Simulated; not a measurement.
# Mn, hcp: geometry optimisation

Theory: DFT, PBE, plane waves (420 eV) with PAW, scalar-relativistic.

k-point mesh 14×14×8, Fermi-Dirac smearing 0.05 eV, starting moments 3.00 ×2 μB. Cell and atoms relax.

Starting structure:

```
CELL_PARAMETERS angstrom
2.55179 0.00000 0.00000
-1.27589 2.20991 0.00000
0.00000 0.00000 4.16707
ATOMIC_POSITIONS crystal
Mn 0.33333 0.66667 0.25000
Mn 0.66667 0.33333 0.75000
```

Q: What cell does the relaxation end in?

A: P6_3/mmc with a = 2.481 Å, c = 4.016 Å (c/a = 1.618); 10.70 Å³ per atom against 11.75 at the start (-8.9 %).

Q: How much energy does the relaxation gain?

A: 76.0 meV per atom.

Path of the relaxation (the plane waves are chosen anew near the end, which can shift the energy a little):

```tsv
step	E − E(final) (meV/atom)	V (Å³/atom)	P (GPa)	max force (eV/Å)
0	76.04	11.750	-21.28	0.000
1	3.38	10.916	-5.26	0.000
2	-0.22	10.666	1.01	0.000
3	-0.33	10.705	-0.03	0.000
4	-0.33	10.704	0.00	0.000
5	0.00	10.704	0.03	0.000
```

Q: Which magnetic state does it end in?

A: non-magnetic.

The PBE relaxation behind this (2 atoms in its input) took 66 s of wall time on one thread of Intel Xeon Platinum 8259CL (Skylake/Cascade Lake). The host was shared with other jobs. The program was a development build.
